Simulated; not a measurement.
Crystal: Cl, diamond type, 2 atoms in the cell.

Computed with r²SCAN, all-electron LAPW, point nucleus.

k-mesh 9×9×9 Γ-centred; Fermi–Dirac smearing of 0.1 eV; no spin polarisation.

Question: What equilibrium volume, lattice constant and bulk modulus does this give?

Answer: V₀ = 33.358 Å³/atom (a₀ = 6.438 Å), B₀ = 18.8 GPa, B₀′ = 5.00. The points behind the fit:

| V (Å³/atom) | a (Å) | E − E(min) (meV/atom) | P (GPa) |
| --- | --- | --- | --- |
| 31.058 | 6.2867 | 10.62 | 1.61 |
| 32.071 | 6.3543 | 3.03 | 0.82 |
| 33.084 | 6.4205 | 0.00 | 0.16 |
| 34.096 | 6.4853 | 0.78 | -0.39 |
| 35.109 | 6.5489 | 4.74 | -0.85 |

This cubic structure is a model: it isn't the usual form of the substance at ambient conditions, and such phases are metastable or hypothetical. Spin polarisation is left out, and a magnetic state may lie lower.
